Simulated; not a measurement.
The elements of this relaxed trial crystal are hidden behind letters.

```
lattice vectors (Å)
   4.2222   -5.9672    0.0000
   4.2222    5.9672    0.0000
   0.0000    0.0000    4.2168
fractional positions
X 0.0000 0.5000 0.5000
X 0.5000 0.0000 0.5000
X 0.5000 0.5000 0.0000
Z 0.0000 0.0000 0.0000
Q 0.7558 0.2442 0.0000
Q 0.7617 0.7617 0.5000
Q 0.2383 0.2383 0.5000
Q 0.2442 0.7558 0.0000
```

The calculation used DFT PBE, scalar-relativistic, plane waves, PAW. Cutoff 420 eV, Γ-centred 6×6×10 mesh (8-atom cell), Gaussian smearing of 0.10 eV, no spin polarisation.

- Space group: Cmmm (No. 65)
- Conventional cell: a = 8.444 Å, b = 11.934 Å, c = 4.217 Å
- Volume per atom: 26.56 Å³
- Density: 5.82 g/cm³
- Formation energy: −0.36 eV/atom
- Gap on the 6×6×10 mesh of the 8-atom cell: 0.02 eV by band count, less than the smearing, so the run treats it as a metal

Energies are uncorrected and count from the elements' standard states at the same level.

Question: X is a p-block element of period 5, Z is a p-block element of period 4 and Q is a p-block element of period 4. Which elements are they?

Answer: X = Sn, Z = Ge, Q = Se, so the formula is Sn3GeSe4. Density times volume gives a mean mass of 5.82 × 26.56/1.6605 = 93.1 u per atom, and this set has 93.1 u. Around Sn on a site of symmetry 2/m lie 6 Se at 2.98–2.99 Å; Ge has 6 Se at 2.91 Å; Se on a site of symmetry m2m is surrounded by 1 Ge at 2.91 Å and 5 Sn at 2.98–3.05 Å; 2 more sites not described. Other sets within the hints have nearly the same mass, so mass alone doesn't settle it; this one was computed.

A later test with randomly moved atoms led to a structure 9 meV/atom lower, so this end is a saddle point or a shallow minimum.

Wall times with 8 atoms in the input, where recorded: PBE single point, 14 s; PBE cell relaxation (2 runs), 54 s to 2.8 min each. They ran on one thread of Intel Xeon 6975P-C (Granite Rapids). Launch command: `dft run input.yaml --threads 1 --pin off --max-ram 2560MiB --backend cpu --events-out ev --progress --plain --runs-dir out`. This isn't a like-for-like benchmark. The hosts were shared, so the times are rough. The program was a development build.
